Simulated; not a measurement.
**The perfect (4,2) C nanotube**

Aim: is the (4,2) C nanotube a metal or a semiconductor?

Program: an electronic-structure code. Level of theory: DFT PBE, plane waves, PAW; relaxation of a wire's period, in the first sound run; inputs show where later runs differ. Results are calculated unless marked as measured.

## Step 1: Starting point

The cell holds 56 atoms: 56 C. Cell: a = 10.943 Å, b = 10.943 Å, c = 11.271 Å, α = 90.0°, β = 90.0°, γ = 90.0°. Vacuum lies along a and b. The structure's axis is c.

## Step 2: Relaxation of atoms and period

Band widths follow the bond lengths, so the wire is relaxed first. The atoms and the third cell vector are free; the box across stays fixed as vacuum. A Fermi-Dirac smearing is set since the result may be a metal. The pressure printed is a third of the stress's trace over the whole box, vacuum included; only the stress along the axis is relaxed.

Input file input.yaml:

```yaml
crystal:
  lattice:
    - [10.943, 0.0, 0.0]
    - [0.0, 10.943, 0.0]
    - [0.0, 0.0, 11.2709005851]
  atoms:
    - { symbol: C, position: [0.310700905, 0.499983952, 0.0] }
    - { symbol: C, position: [0.689267, 0.499983952, 0.0] }
    - { symbol: C, position: [0.457864512, 0.684521279, 0.047619048] }
    - { symbol: C, position: [0.542103393, 0.315446626, 0.047619048] }
    - { symbol: C, position: [0.417857116, 0.329445819, 0.071428571] }
    - { symbol: C, position: [0.582110789, 0.670522085, 0.071428571] }
    - { symbol: C, position: [0.315446626, 0.542103393, 0.119047619] }
    - { symbol: C, position: [0.684521279, 0.457864512, 0.119047619] }
    - { symbol: C, position: [0.381967902, 0.647971398, 0.142857143] }
    - { symbol: C, position: [0.618000002, 0.351996507, 0.142857143] }
    - { symbol: C, position: [0.381967902, 0.351996507, 0.19047619] }
    - { symbol: C, position: [0.618000002, 0.647971398, 0.19047619] }
    - { symbol: C, position: [0.315446626, 0.457864512, 0.214285714] }
    - { symbol: C, position: [0.684521279, 0.542103393, 0.214285714] }
    - { symbol: C, position: [0.417857116, 0.670522085, 0.261904762] }
    - { symbol: C, position: [0.582110789, 0.329445819, 0.261904762] }
    - { symbol: C, position: [0.457864512, 0.315446626, 0.285714286] }
    - { symbol: C, position: [0.542103393, 0.684521279, 0.285714286] }
    - { symbol: C, position: [0.310700905, 0.499983952, 0.333333333] }
    - { symbol: C, position: [0.689267, 0.499983952, 0.333333333] }
    - { symbol: C, position: [0.351996507, 0.618000002, 0.357142857] }
    - { symbol: C, position: [0.647971398, 0.381967902, 0.357142857] }
    - { symbol: C, position: [0.417857116, 0.329445819, 0.404761905] }
    - { symbol: C, position: [0.582110789, 0.670522085, 0.404761905] }
    - { symbol: C, position: [0.329445819, 0.417857116, 0.428571429] }
    - { symbol: C, position: [0.670522085, 0.582110789, 0.428571429] }
    - { symbol: C, position: [0.381967902, 0.647971398, 0.476190476] }
    - { symbol: C, position: [0.618000002, 0.351996507, 0.476190476] }
    - { symbol: C, position: [0.499983952, 0.689267, 0.5] }
    - { symbol: C, position: [0.499983952, 0.310700905, 0.5] }
    - { symbol: C, position: [0.315446626, 0.457864512, 0.547619048] }
    - { symbol: C, position: [0.684521279, 0.542103393, 0.547619048] }
    - { symbol: C, position: [0.329445819, 0.582110789, 0.571428571] }
    - { symbol: C, position: [0.670522085, 0.417857116, 0.571428571] }
    - { symbol: C, position: [0.457864512, 0.315446626, 0.619047619] }
    - { symbol: C, position: [0.542103393, 0.684521279, 0.619047619] }
    - { symbol: C, position: [0.351996507, 0.381967902, 0.642857143] }
    - { symbol: C, position: [0.647971398, 0.618000002, 0.642857143] }
    - { symbol: C, position: [0.351996507, 0.618000002, 0.69047619] }
    - { symbol: C, position: [0.647971398, 0.381967902, 0.69047619] }
    - { symbol: C, position: [0.457864512, 0.684521279, 0.714285714] }
    - { symbol: C, position: [0.542103393, 0.315446626, 0.714285714] }
    - { symbol: C, position: [0.329445819, 0.417857116, 0.761904762] }
    - { symbol: C, position: [0.670522085, 0.582110789, 0.761904762] }
    - { symbol: C, position: [0.315446626, 0.542103393, 0.785714286] }
    - { symbol: C, position: [0.684521279, 0.457864512, 0.785714286] }
    - { symbol: C, position: [0.499983952, 0.689267, 0.833333333] }
    - { symbol: C, position: [0.499983952, 0.310700905, 0.833333333] }
    - { symbol: C, position: [0.381967902, 0.351996507, 0.857142857] }
    - { symbol: C, position: [0.618000002, 0.647971398, 0.857142857] }
    - { symbol: C, position: [0.329445819, 0.582110789, 0.904761905] }
    - { symbol: C, position: [0.670522085, 0.417857116, 0.904761905] }
    - { symbol: C, position: [0.417857116, 0.670522085, 0.928571429] }
    - { symbol: C, position: [0.582110789, 0.329445819, 0.928571429] }
    - { symbol: C, position: [0.351996507, 0.381967902, 0.976190476] }
    - { symbol: C, position: [0.647971398, 0.618000002, 0.976190476] }
kpoints:
  mp_grid: { grid: [1, 1, 8] }
scf:
  occupations: { method: fermi_dirac, width: 0.05 }
hamiltonian:
  xc: pbe
relax:
  cell: { fix: [a, b, alpha, beta, gamma] }
  max_steps: 60
```

Run with:

```sh
$ dft run input.yaml --threads 4 --pin off --max-ram 16384MiB --backend cpu --events-out ev --progress --plain --runs-dir out
```

Numbers of over 12 decimals in the logs are rounded to 6 here.

What it wrote:

```text
Engine: dft, x86_64-unknown-linux-gnu
Pseudopotentials: kind: paw
Pseudopotential: C, paw, valence charge 4, recommended cutoff 420 eV (normal), C.paw
Functional definition: PBE
  parameter kappa = 0.804
  parameter beta = 0.066725
  exchange = pbe_x(kappa = kappa, mu = beta*pi^2/3)
  correlation = pbe_c(beta = beta)
Crystal: 56 atoms, lattice volume = 1349.682 Å³
Basis set: ecut = 420 eV, 26349 PW (Γ), exchange–correlation on 150×150×160 points (8 copies of the dense FFT grid, shifted against one another)
Bands: 168, of which v1, the nominal top of the filled ones, is band 112 counted from 1 (111 counted from 0)
Symmetry: 8 space group operations
Space group: P4222 (ITA 93), of the structure as read, at distance tolerance 1.1e-4 Å
k-points: 5 of 8
Non-local potential: C, projectors of the file, l = 0: 2, l = 1: 2, l = 2: 1
PAW form: soft (Blöchl's): semilocal exchange-correlation on the pseudo side does not see the compensation charge
PAW one-centre angular grid: C, 110 points (default); XC on 64 Gauss nodes
Initial density: superposition of atomic densities (neutral atoms: chi_scale 0, normalization atom), corrected by the library's trained network
Initial wavefunctions: pseudopotential atomic-orbital guess
Functional: x = pbe(κ = 0.804, μ = 0.219515), c = pbe(β = 0.066725)
SCF iter   1: F=—  HF=-14025.317299 eV  |F-HF|=—  |Δ(HF+E_count)|=         —  Δρ=5.86e-3  dr2=2.43e-1  ethr=1.77e-3  ⟨swp⟩=11.4  Hψ=5052  notcnv=0  defer=155
preconditioner: auto → Resta (q_TF=auto, 2.023 Å⁻¹)  ε∞=2.1  [insulator: Δε(μ)=0.257 eV  Ē_g=14.148 eV  σ=0.050 eV  W_gap=0.83  n_scr=178 (ndim 8)  ℏωp=15.1 eV  f_vac=0.615  D(μ)=1.71/eV (n_scr^D=0)  ε∞_Penn≈2.1  vacuum switching on, ρ_ref=1.5e-2 e/Å³]
SCF iter   2: F=—  HF=-14025.343570 eV  |F-HF|=—  |Δ(HF+E_count)|=   2.63e-2  Δρ=2.96e-3  dr2=6.25e-2  ethr=1.09e-4  ⟨swp⟩=2.0  Hψ=1235  notcnv=0  defer=206
SCF iter   3: F=—  HF=-14025.368593 eV  |F-HF|=—  |Δ(HF+E_count)|=   2.50e-2  Δρ=2.40e-4  dr2=1.32e-3  ethr=2.79e-5  ⟨swp⟩=2.0  Hψ=1197  notcnv=0  defer=206
SCF iter   4: F=—  HF=-14025.369406 eV  |F-HF|=—  |Δ(HF+E_count)|=   8.13e-4  Δρ=1.67e-4  dr2=8.14e-4  ethr=5.91e-7  ⟨swp⟩=2.0  Hψ=1136  notcnv=0  defer=206
SCF iter   5: F=—  HF=-14025.369308 eV  |F-HF|=—  |Δ(HF+E_count)|=   9.83e-5  Δρ=5.93e-5  dr2=8.37e-5  ethr=3.63e-7  ⟨swp⟩=2.0  Hψ=994  notcnv=0  defer=206
SCF iter   6: F=—  HF=-14025.367474 eV  |F-HF|=—  |Δ(HF+E_count)|=   1.83e-3  Δρ=1.61e-5  dr2=2.98e-6  ethr=3.74e-8  ⟨swp⟩=2.0  Hψ=1048  notcnv=0  defer=206
SCF iter   7: F=—  HF=-14025.367479 eV  |F-HF|=—  |Δ(HF+E_count)|=   4.81e-6  Δρ=3.83e-6  dr2=1.73e-7  ethr=1.33e-9  ⟨swp⟩=2.0  Hψ=1163  notcnv=0  defer=206
SCF iter   8: F=-14025.367479 eV  HF=-14025.367479 eV  |F-HF|=4.11e-8  |Δ(HF+E_count)|=   2.46e-7  Δρ=1.68e-6  dr2=6.54e-8  ethr=4.46e-11  ⟨swp⟩=4.2  Hψ=2543  notcnv=0
SCF 1 converged in 8 iterations: F = -14025.367479 eV  dr2 = 6.54e-8
  greatest PAW one-centre occupation: 0.678 electrons in one spin orbital (limit 2), on the C atom at site 54 (counted from 0), in its partial waves of l = 0
relax step   1: F+E_penalty+E_count = -14025.36747880 eV  Δ(F+E_penalty+E_count) = +0.000e0 eV  max|allowed force component| = 1.002e0 eV/Å  Δτ_max = 0.0000 Å  P = +5.505 GPa  Ω = 1349.682 Å³  fix = [a, b, alpha, beta, gamma]  reactions: a +6.917, b +6.917 GPa  (8 SCF iters, dr2 threshold 1.00e-7 eV, accepted)
Crystal: 56 atoms, lattice volume = 1347.786 Å³
Basis set: ecut = 420 eV, 26317 PW (Γ), exchange–correlation on 150×150×160 points (8 copies of the dense FFT grid, shifted against one another)
Initial density: handed on by an earlier stage of this run
Initial wavefunctions: those handed on with the density
iter 1 solved again at ethr=7.98e-4 eV; its pass at ethr=3.10e-3 eV (dr2=1.79e0 eV) is discarded
SCF iter   1: F=—  HF=-14027.674475 eV  |F-HF|=—  |Δ(HF+E_count)|=         —  Δρ=1.21e-2  dr2=1.73e0  ethr=7.98e-4  ⟨swp⟩=5.4  Hψ=3790  notcnv=0
preconditioner: auto → LDOS  [insulator: Δε(μ)=0.156 eV  Ē_g=13.631 eV  σ=0.050 eV  W_gap=0.62  n_scr=178 (ndim 8)  ℏωp=15.1 eV  f_vac=0.597  D(μ)=3.51/eV (n_scr^D=6)  ε∞_Penn≈2.2  β→1.0]
SCF iter   2: F=—  HF=-14027.942310 eV  |F-HF|=—  |Δ(HF+E_count)|=   2.68e-1  Δρ=7.86e-3  dr2=2.52e0  ethr=7.73e-4  ⟨swp⟩=4.4  Hψ=3038  notcnv=0  defer=172
preconditioner: auto → Resta (q_TF=auto, 2.023 Å⁻¹)  ε∞=2.2  [insulator: Δε(μ)=0.368 eV  Ē_g=13.958 eV  σ=0.050 eV  W_gap=0.94  n_scr=178 (ndim 8)  ℏωp=15.1 eV  f_vac=0.600  D(μ)=0.56/eV (n_scr^D=0)  ε∞_Penn≈2.2  vacuum switching on, ρ_ref=1.4e-2 e/Å³  β→0.5]
SCF iter   3: F=—  HF=-14027.182848 eV  |F-HF|=—  |Δ(HF+E_count)|=   7.59e-1  Δρ=2.02e-3  dr2=3.12e-2  ethr=7.73e-4  ⟨swp⟩=3.0  Hψ=1105  notcnv=0  defer=172
SCF iter   4: F=—  HF=-14027.178649 eV  |F-HF|=—  |Δ(HF+E_count)|=   4.20e-3  Δρ=1.85e-4  dr2=1.01e-3  ethr=1.39e-5  ⟨swp⟩=2.0  Hψ=1137  notcnv=0  defer=194
SCF iter   5: F=—  HF=-14027.177154 eV  |F-HF|=—  |Δ(HF+E_count)|=   1.49e-3  Δρ=5.16e-5  dr2=6.01e-5  ethr=4.49e-7  ⟨swp⟩=2.0  Hψ=1368  notcnv=0  defer=233
SCF iter   6: F=—  HF=-14027.177157 eV  |F-HF|=—  |Δ(HF+E_count)|=   2.45e-6  Δρ=3.17e-5  dr2=3.02e-5  ethr=2.50e-9  ⟨swp⟩=5.0  Hψ=2903  notcnv=0
SCF iter   7: F=-14027.177150 eV  HF=-14027.177151 eV  |F-HF|=5.89e-7  |Δ(HF+E_count)|=   5.76e-6  Δρ=7.39e-6  dr2=1.31e-6  ethr=2.50e-9  ⟨swp⟩=3.0  Hψ=2745  notcnv=0
SCF 2 converged in 7 iterations: F = -14027.177150 eV  dr2 = 1.31e-6
  greatest PAW one-centre occupation: 0.671 electrons in one spin orbital (limit 2), on the C atom at site 47 (counted from 0), in its partial waves of l = 0
relax step   2: F+E_penalty+E_count = -14027.17715041 eV  Δ(F+E_penalty+E_count) = -1.810e0 eV  max|allowed force component| = 4.127e-1 eV/Å  Δτ_max = 0.0522 Å  P = +1.784 GPa  Ω = 1347.786 Å³  energy of the carried Pulay correction = +2.378e-3 eV  fix = [a, b, alpha, beta, gamma]  reactions: a +2.010, b +2.010 GPa  (7 SCF iters, dr2 threshold 5.60e-6 eV, accepted)
Crystal: 56 atoms, lattice volume = 1351.337 Å³
Basis set: ecut = 420 eV, 26365 PW (Γ), exchange–correlation on 150×150×160 points (8 copies of the dense FFT grid, shifted against one another)
iter 1 solved again at ethr=1.13e-4 eV; its pass at ethr=3.10e-3 eV (dr2=2.54e-1 eV) is discarded
SCF iter   1: F=—  HF=-14027.464292 eV  |F-HF|=—  |Δ(HF+E_count)|=         —  Δρ=4.45e-3  dr2=2.55e-1  ethr=1.13e-4  ⟨swp⟩=6.0  Hψ=3535  notcnv=0  defer=1
preconditioner: auto → LDOS  [insulator: Δε(μ)=0.200 eV  Ē_g=13.596 eV  σ=0.050 eV  W_gap=0.73  n_scr=178 (ndim 8)  ℏωp=15.1 eV  f_vac=0.595  D(μ)=2.50/eV (n_scr^D=6)  ε∞_Penn≈2.2  β→1.0]
[...]
SCF converged after 5 iterations
Free energy (F): -14027.403766 eV
Harris-Foulkes:  -14027.403766 eV  (|F-HF|=8.19e-11)
Internal energy: -14027.382300 eV  (E = F + TS)
E sigma→0 (E₀):  -14027.393033 eV
Entropy (-TS):   -0.021466 eV (-0.383 meV/atom)
Fermi energy:    -0.648825 eV
--- Per-component energies (eV) ---
  E_band       = -2102.374100
  E_kinetic    = 5068.846768
  E_local      = -46462.921438  (includes V_loc(G=0)·N_el)
  E_nonlocal   = 1523.346832
  E_hartree    = 20728.591795
  E_xc         = -2675.926182
  E_vxc        = -3312.313006  (∫ρ·V_xc dr)
  E_paw        = -5559.664825  (= ΣΔE_a)
  E_vpaw       = -376.517920  (= ΣTr[D̂ρ^β])
  E_aug_tail   = 0.000425  (compensation charges beyond the density's cutoff)
  E_ewald      = 13350.344324
  E_smearing   = -0.021466  (= −TS)
  E_closure    = -0.000000  (closes the sum)
  Σ components = -14027.403766   (vs F -14027.403766, Δ=0.00e0)
--- Forces (eV/Å), atoms counted from 1 ---
  atom   1  C      0.00054276     0.00114912     0.00280394
  atom   2  C     -0.00054276    -0.00114912     0.00280394
  atom   3  C     -0.00049675    -0.00021016    -0.00189844
  atom   4  C      0.00049675     0.00021016    -0.00189844
  atom   5  C     -0.00087712     0.00109418     0.00164448
  atom   6  C      0.00087712    -0.00109418     0.00164448
  atom   7  C      0.00066360    -0.00206229    -0.00221828
  atom   8  C     -0.00066360     0.00206229    -0.00221828
  atom   9  C     -0.00004719     0.00050490     0.00223311
  atom  10  C      0.00004719    -0.00050490     0.00223311
  atom  11  C     -0.00004719    -0.00050490    -0.00223311
  atom  12  C      0.00004719     0.00050490    -0.00223311
  atom  13  C      0.00066360     0.00206229     0.00221828
  atom  14  C     -0.00066360    -0.00206229     0.00221828
  atom  15  C     -0.00087712    -0.00109418    -0.00164448
  atom  16  C      0.00087712     0.00109418    -0.00164448
  atom  17  C     -0.00049675     0.00021016     0.00189844
  atom  18  C      0.00049675    -0.00021016     0.00189844
  atom  19  C      0.00054276    -0.00114912    -0.00280394
  atom  20  C     -0.00054276     0.00114912    -0.00280394
  atom  21  C      0.00091927     0.00076112     0.00243148
  atom  22  C     -0.00091927    -0.00076112     0.00243148
  atom  23  C      0.00091829    -0.00012247    -0.00151359
  atom  24  C     -0.00091829     0.00012247    -0.00151359
  atom  25  C     -0.00012247     0.00091829     0.00151359
  atom  26  C      0.00012247    -0.00091829     0.00151359
  atom  27  C     -0.00076112    -0.00091927    -0.00243148
  atom  28  C      0.00076112     0.00091927    -0.00243148
  atom  29  C      0.00114912    -0.00054276     0.00280394
  atom  30  C     -0.00114912     0.00054276     0.00280394
  atom  31  C      0.00021016    -0.00049675    -0.00189844
  atom  32  C     -0.00021016     0.00049675    -0.00189844
  atom  33  C      0.00109418     0.00087712     0.00164448
  atom  34  C     -0.00109418    -0.00087712     0.00164448
  atom  35  C      0.00206229     0.00066360    -0.00221828
  atom  36  C     -0.00206229    -0.00066360    -0.00221828
  atom  37  C     -0.00050490    -0.00004719     0.00223311
  atom  38  C      0.00050490     0.00004719     0.00223311
  atom  39  C     -0.00050490     0.00004719    -0.00223311
  atom  40  C      0.00050490    -0.00004719    -0.00223311
[...]
atom  45  C      0.00021016     0.00049675     0.00189844
  atom  46  C     -0.00021016    -0.00049675     0.00189844
  atom  47  C     -0.00114912    -0.00054276    -0.00280394
  atom  48  C      0.00114912     0.00054276    -0.00280394
  atom  49  C     -0.00076112     0.00091927     0.00243148
  atom  50  C      0.00076112    -0.00091927     0.00243148
  atom  51  C     -0.00012247    -0.00091829    -0.00151359
  atom  52  C      0.00012247     0.00091829    -0.00151359
  atom  53  C      0.00091829     0.00012247     0.00151359
  atom  54  C     -0.00091829    -0.00012247     0.00151359
  atom  55  C      0.00091927    -0.00076112    -0.00243148
  atom  56  C     -0.00091927     0.00076112    -0.00243148
  max |Σ_I F_I| component: 1.30e-18 eV/Å
--- Stress (GPa, compression-positive) ---
       -0.008413       0.000000       0.000000
        0.000000      -0.008413      -0.000000
        0.000000      -0.000000      -0.000914
  P = ⅓ Tr σ = -0.0059 GPa (-0.059 kbar)
--- Relaxed structure (5 steps of the walk, 5 accepted, 1 SCFs on fresh bases) ---
  F+E_penalty+E_count = -14027.40376614 eV   max|allowed force component| = 2.804e-3 eV/Å   (the final SCF, on the basis selected at the relaxed cell)
  cell:  # Å, volume = 1351.4253 Å³
    - [10.943, 0.0, 0.0]
    - [0.0, 10.943, 0]
    - [0.0, 0, 11.285459]
  atoms:
    - { symbol: C, position: [0.304172, 0.499868, 0.000350117] }
    - { symbol: C, position: [0.695796, 0.500100, 0.000350117] }
    - { symbol: C, position: [0.456506, 0.690990, 0.047265] }
    - { symbol: C, position: [0.543462, 0.308977, 0.047265] }
    - { symbol: C, position: [0.415084, 0.323415, 0.071772] }
    - { symbol: C, position: [0.584883, 0.676552, 0.071772] }
    - { symbol: C, position: [0.309113, 0.543673, 0.118706] }
    - { symbol: C, position: [0.690855, 0.456295, 0.118706] }
    - { symbol: C, position: [0.377787, 0.653082, 0.143199] }
    - { symbol: C, position: [0.622181, 0.346886, 0.143199] }
    - { symbol: C, position: [0.377787, 0.346886, 0.190134] }
    - { symbol: C, position: [0.622181, 0.653082, 0.190134] }
    - { symbol: C, position: [0.309113, 0.456295, 0.214627] }
    - { symbol: C, position: [0.690855, 0.543673, 0.214627] }
    - { symbol: C, position: [0.415084, 0.676552, 0.261561] }
    - { symbol: C, position: [0.584883, 0.323415, 0.261561] }
    - { symbol: C, position: [0.456506, 0.308977, 0.286068] }
    - { symbol: C, position: [0.543462, 0.690990, 0.286068] }
    - { symbol: C, position: [0.304172, 0.500100, 0.332983] }
    - { symbol: C, position: [0.695796, 0.499868, 0.332983] }
    - { symbol: C, position: [0.346772, 0.622044, 0.357479] }
    - { symbol: C, position: [0.653195, 0.377924, 0.357479] }
    - { symbol: C, position: [0.414908, 0.323560, 0.404419] }
    - { symbol: C, position: [0.585060, 0.676408, 0.404419] }
    - { symbol: C, position: [0.323560, 0.414908, 0.428915] }
    - { symbol: C, position: [0.676408, 0.585060, 0.428915] }
    - { symbol: C, position: [0.377924, 0.653195, 0.475854] }
    - { symbol: C, position: [0.622044, 0.346772, 0.475854] }
    - { symbol: C, position: [0.499868, 0.695796, 0.500350] }
    - { symbol: C, position: [0.500100, 0.304172, 0.500350] }
    - { symbol: C, position: [0.308977, 0.456506, 0.547265] }
    - { symbol: C, position: [0.690990, 0.543462, 0.547265] }
    - { symbol: C, position: [0.323415, 0.584883, 0.571772] }
    - { symbol: C, position: [0.676552, 0.415084, 0.571772] }
    - { symbol: C, position: [0.456295, 0.309113, 0.618706] }
    - { symbol: C, position: [0.543673, 0.690855, 0.618706] }
    - { symbol: C, position: [0.346886, 0.377787, 0.643199] }
    - { symbol: C, position: [0.653082, 0.622181, 0.643199] }
    - { symbol: C, position: [0.346886, 0.622181, 0.690134] }
    - { symbol: C, position: [0.653082, 0.377787, 0.690134] }
[...]
- { symbol: C, position: [0.308977, 0.543462, 0.786068] }
    - { symbol: C, position: [0.690990, 0.456506, 0.786068] }
    - { symbol: C, position: [0.500100, 0.695796, 0.832983] }
    - { symbol: C, position: [0.499868, 0.304172, 0.832983] }
    - { symbol: C, position: [0.377924, 0.346772, 0.857479] }
    - { symbol: C, position: [0.622044, 0.653195, 0.857479] }
    - { symbol: C, position: [0.323560, 0.585060, 0.904419] }
    - { symbol: C, position: [0.676408, 0.414908, 0.904419] }
    - { symbol: C, position: [0.414908, 0.676408, 0.928915] }
    - { symbol: C, position: [0.585060, 0.323560, 0.928915] }
    - { symbol: C, position: [0.346772, 0.377924, 0.975854] }
    - { symbol: C, position: [0.653195, 0.622044, 0.975854] }
```

Wall time 1.7 min (4 threads of Intel Xeon Platinum 8488C (Sapphire Rapids), shared host); peak memory 3.8 GiB.

Relaxation path:

```
step  energy less that of the first step (eV)  largest force component (eV/Å)  pressure (GPa)  volume (Å³)
   1                                   0.0000                          1.0023            5.50      1349.68
   2                                  -1.8097                          0.4127            1.78      1347.79
   3                                  -2.0202                          0.1583            0.14      1351.34
   4                                  -2.0342                          0.0153            0.01      1351.47
   5                                  -2.0344                          0.0028           -0.01      1351.43
  6*                                  -2.0363                          0.0028           -0.01      1351.43
```

Relaxation steps marked * repeat the geometry before them on a plane-wave basis chosen anew for their cell, so energy and pressure can jump there.

Forces are held to the 8 operations that the run works with; a distortion that breaks them can't arise in this run.

```
cell as run  before   after  change
      c (Å)  11.271  11.285  +0.1 %
```

The atoms that moved most (Å, along periodic axes as changes of fractional coordinates times the final cell, across vacuum about the mean position):

```
atom      dx      dy      dz  length
 C34   0.066  -0.030   0.004   0.073
 C15  -0.030   0.066  -0.004   0.073
  C6   0.030   0.066   0.004   0.073
 C44   0.066   0.030  -0.004   0.073
  C5  -0.030  -0.066   0.004   0.073
 C43  -0.066  -0.030  -0.004   0.073
 C33  -0.066   0.030   0.004   0.073
 C16   0.030  -0.066  -0.004   0.073
```

This step gave:

```
energy at zero smearing    : -14027.3930 eV
cell length along the wire : 11.29 Å
```

The cell's length comes to 11.285 Å with spin left out.

[end of part 1 of 4]

[Logs are printed without paths, hosts, clocks, repeated set-up lines and the standing remarks that a program may print on its own settings, such as how far it seeks lower states.]

[Hosts, paths, dates, database ids (printed as entryN), source tags and the programs' standing remarks are cut or masked in the printed files.]
